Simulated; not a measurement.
Theory: DFT PBE, scalar-relativistic, plane waves, PAW. All cells share a 420 eV cutoff and Γ-centred k meshes spaced at most about 0.3 Å⁻¹ (about 0.25 or finer for metals, 2π included). No spin polarisation.

These are static total energies at zero pressure.

Two forms of Ti6Ge were relaxed alike.

A.

```
Ti Ge
1.0
     0.00000    3.96456    3.96456
     3.96456    0.00000    3.96456
     3.96456    3.96456    0.00000
Ti Ge
6 1
Direct
  0.50000 0.00000 0.00000
  0.00000 0.50000 0.50000
  0.00000 0.50000 0.00000
  0.50000 0.00000 0.50000
  0.00000 0.00000 0.50000
  0.50000 0.50000 0.00000
  0.00000 0.00000 0.00000
```

B.

```
Ti Ge
1.0
     5.38603    0.00000    0.00000
    -2.69302    4.66444    0.00000
     0.00000    0.00000    4.74071
Ti Ge
6 1
Direct
  0.51650 0.00000 0.50000
  0.00000 0.51650 0.50000
  0.48350 0.48350 0.50000
  0.32361 0.00000 0.00000
  0.00000 0.32361 0.00000
  0.67639 0.67639 0.00000
  0.00000 0.00000 0.50000
```

Question: Which form is favoured at zero pressure, and by what margin per atom?

Answer: B is lower, by 58 meV/atom. A has space group Fm-3m (No. 225), 17.8 Å³/atom and no gap on its mesh; B has space group P-62m (No. 189), 17.0 Å³/atom and no gap. Counting Ti atoms around Ge (those within 1.25 times the shortest such distance or 1.15 times the sum of covalent radii), A and B both have Ge 12. The denser one is the lower, and pressure would at first widen the difference. Both come from invented guesses.

Cells relaxed within their symmetry can be saddle points.
